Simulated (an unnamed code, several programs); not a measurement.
Fluorite BeBr2, relaxed with r2SCAN in the unnamed code (plane waves, PAW): the symmetry is Fm-3m (No. 225, cubic); a = 6.477 Å in the conventional setting, 22.64 Å³ an atom. Be has 8 Br at 2.80 Å; Br has 4 Be at 2.80 Å. The cell was then scaled with its shape and fractional coordinates held. The calculation is spin-unpolarised, and the structure need not be a phase that has been made.

```
V (Å³/atom)  E (meV/atom)
     21.280         14.47
     21.960          3.42
     22.639          0.00
     23.997         11.66
```

Q: Pass a cubic E = c₀ + c₁u + c₂u² + c₃u³, with u = V − 22.469 Å³, through these points.

A: c₀ = 0.20, c₁ = -2.422, c₂ = 7.372, c₃ = -0.5754 (meV and Å³).

Q: Where is the minimum, and what bulk modulus follows?

A: dE/du = 0 at u = +0.168, so V₀ = 22.64 Å³. B = V₀ d²E/dV² = 22.64 × (2c₂ + 6c₃u) = 22.64 × 14.165 = 321 meV/Å³, and 1 meV/Å³ is 0.16022 GPa: 51 GPa. A third-order Birch-Murnaghan fit to all five points gives 22.64 Å³ and 51 GPa.

Q: Predict the energy and the pressure at the withheld volume, 23.318 Å³.

A: With u = +0.849: E ≈ 3.11 meV and P = −dE/dV ≈ -1.42 GPa. The run gives 3.08 meV and, from its stress, -1.41 GPa.

Timing: 5 of the runs behind this (r2SCAN single point; inputs of 3 atoms) needed 2.9 to 3 s of wall time each (median 3 s), on 2 threads of Arm Neoverse N1. Launch command: `dft run input.yaml --threads 2 --pin off --max-ram 2764MiB --backend cpu --events-out ev --progress --plain --runs-dir out`. The hosts were shared with other jobs. The unnamed code was a development build.
